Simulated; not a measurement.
Li2BrF as one 4-atom ordering (P4/mmm) on the rocksalt lattice, relaxed with r2SCAN. The symmetry is P4/mmm (No. 123, tetragonal); conventional cell a = 3.552 Å, c = 4.823 Å, 15.22 Å³ an atom. F is surrounded by 6 Li at 2.41–2.51 Å; Li is surrounded by 2 F at 2.41 Å and 4 Br at 2.51 Å; Br is surrounded by 6 Li at 2.41–2.51 Å; Li is surrounded by 2 Br at 2.41 Å and 4 F at 2.51 Å.

```
F Li Br
1.0
     3.55246    0.00000    0.00000
     0.00000    3.55246    0.00000
     0.00000    0.00000    4.82329
F Li Br
1 2 1
Direct
  0.00000 0.00000 0.00000
  0.00000 0.00000 0.50000
  0.50000 0.50000 0.00000
  0.50000 0.50000 0.50000
```

4 runs of a plane-wave code on this cell differ in the functional (and in the settings that go with it). Levels are in eV from each run's valence top; v1 is the last filled band, c1 the first empty one.

Run A, mean stress +0.1 GPa (compression positive):

| point | v2 | v1 | c1 | c2 |
| --- | --- | --- | --- | --- |
| Γ | -0.36 | -0.36 | 7.60 | 10.27 |
| X | -1.55 | -0.04 | 9.62 | 10.52 |
| M | -1.63 | -1.50 | 9.47 | 11.23 |
| Z | -0.57 | -0.57 | 10.08 | 10.51 |

Run B, mean stress +1.0 GPa (compression positive):

| point | v2 | v1 | c1 | c2 |
| --- | --- | --- | --- | --- |
| Γ | -0.20 | -0.20 | 5.57 | 8.31 |
| X | -0.84 | -0.04 | 7.55 | 8.45 |
| M | -1.06 | -1.06 | 7.43 | 9.21 |
| Z | -0.53 | -0.53 | 7.96 | 8.36 |

Run C, mean stress +0.2 GPa (compression positive):

| point | v2 | v1 | c1 | c2 |
| --- | --- | --- | --- | --- |
| Γ | -0.35 | -0.35 | 6.90 | 9.54 |
| X | -1.51 | -0.04 | 8.89 | 9.78 |
| M | -1.59 | -1.49 | 8.73 | 10.50 |
| Z | -0.56 | -0.56 | 9.35 | 9.77 |

Run D, mean stress 0.0 GPa (compression positive):

| point | v2 | v1 | c1 | c2 |
| --- | --- | --- | --- | --- |
| Γ | -0.22 | -0.22 | 6.37 | 8.98 |
| X | -0.95 | -0.04 | 8.41 | 9.14 |
| M | -1.14 | -1.14 | 8.19 | 9.86 |
| Z | -0.52 | -0.52 | 8.89 | 9.15 |

**Question.** Match the runs to PBE, r2SCAN, HSE06, PBE0.

**Answer.** A is PBE0, B is PBE, C is HSE06, D is r2SCAN. In order of the gap: PBE 5.53, r2SCAN 6.21, HSE06 6.79, PBE0 7.51 eV.

No spin polarisation. The prototype was imposed, so other structures may be more stable.

Spin-orbit coupling is left out.

The stress of a hybrid is loosely converged in these runs.

The meshes of the hybrids are coarse, so their gaps aren't converged to the digits shown.

Wall time of the runs with 4 atoms in the input: PBE band structure, 2.6 s; r2SCAN single point, 5.2 s; r2SCAN relaxation, 9.9 s; PBE relaxation, 18 s; PBE0 single point, 52 s; HSE06 single point, 53 s. They ran on 2 threads (processor not recorded). This isn't a like-for-like benchmark. The program was a development build.
